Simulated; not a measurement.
What a trial cell of GaBiSe4 relaxes into

All numbers below come from DFT PBE, scalar-relativistic, plane waves, PAW. Cutoff 420 eV, Gaussian smearing, Γ-centred meshes. Cell and atoms relax first on a coarse mesh, the cell is then made exact in the group found at 0.06 to 0.08 Å, and last on a converged mesh; the steps can't lower the symmetry of their start. No spin polarisation.

The guess for GaBiSe4 was proposed by analogy with related compounds (P2/m, No. 10). Its size is a guess.

```xyz
6
Lattice="5.9000 0.0000 0.0000 0.0000 3.9000 0.0000 0.0000 0.0000 6.7500" Properties=species:S:1:pos:R:3 pbc="T T T"
Ga    0.0000    0.0000    0.0000
Bi    0.0000    1.9500    3.3750
Se    1.4750    1.9500    5.6227
Se    4.4250    1.9500    1.1273
Se    4.4250    0.0000    4.5023
Se    1.4750    0.0000    2.2477
```

The zero of energy is the elements' standard structures at the same level; no fitted shifts are applied.

**Question.** Where does the relaxation end?

**Answer.** The symmetry stays P2/m (No. 10). The volume per atom grows by 7.7 %, from 25.9 to 27.9 Å³. The shortest distance goes from 2.69 Å (Bi–Se and Ga–Se) to 2.41 Å (Se–Se). Conventional cell: a = 5.623 Å, b = 4.219 Å, c = 7.382 Å, β = 107.2°. Ga has 2 Se at 2.46 Å and 4 Se at 2.79 Å; around Bi lie 6 Se at 2.97–3.05 Å; Se on its first site has 1 Se at 2.41 Å, 2 Ga at 2.79 Å and 1 Bi at 3.05 Å; Se on its second site has 1 Ga at 2.46 Å and 2 Bi at 2.97 Å.

```cif
data_structure
_symmetry_space_group_name_H-M 'P 1'
_symmetry_Int_Tables_number 1
_cell_length_a 5.6230
_cell_length_b 4.2189
_cell_length_c 7.3823
_cell_angle_alpha 90.000
_cell_angle_beta 107.213
_cell_angle_gamma 90.000
_cell_volume 167.29
loop_
_atom_site_label
_atom_site_type_symbol
_atom_site_fract_x
_atom_site_fract_y
_atom_site_fract_z
_atom_site_occupancy
Ga1 Ga 0.00000 0.00000 0.00000 1
Bi1 Bi 0.00000 0.50000 0.50000 1
Se1 Se 0.27951 0.50000 0.92204 1
Se2 Se 0.72049 0.50000 0.07796 1
Se3 Se 0.75446 0.00000 0.66371 1
Se4 Se 0.24554 0.00000 0.33629 1
```

**Question.** Give its energy and gap.

**Answer.** The formation energy is −0.24 eV/atom and the gap on the 6×8×6 mesh of the 6-atom cell is 0 eV (a metal).

The last run used Gaussian smearing of 0.10 eV. Spin–orbit coupling, which can matter for Bi, is left out. The reference form of Se is held partly by dispersion forces, which this level lacks. Symmetry constrained the relaxation, so the result can be a saddle point. Another cell of the same search, in P2/c, lies 24 meV/atom lower, so this cell isn't the stable form at this level.

Timing: 4 of the runs behind this (PBE cell relaxation; inputs of 6 to 12 atoms) took 60 s to 5.2 min of wall time each, on 1 to 4 threads of Intel Xeon at 2.7 GHz. Launch command of the longest: `dft run input.yaml --threads 1 --pin off --max-ram 2560MiB --backend cpu --events-out ev --progress --plain --runs-dir out`. The hosts were shared, so the times are rough. The program was a development build.
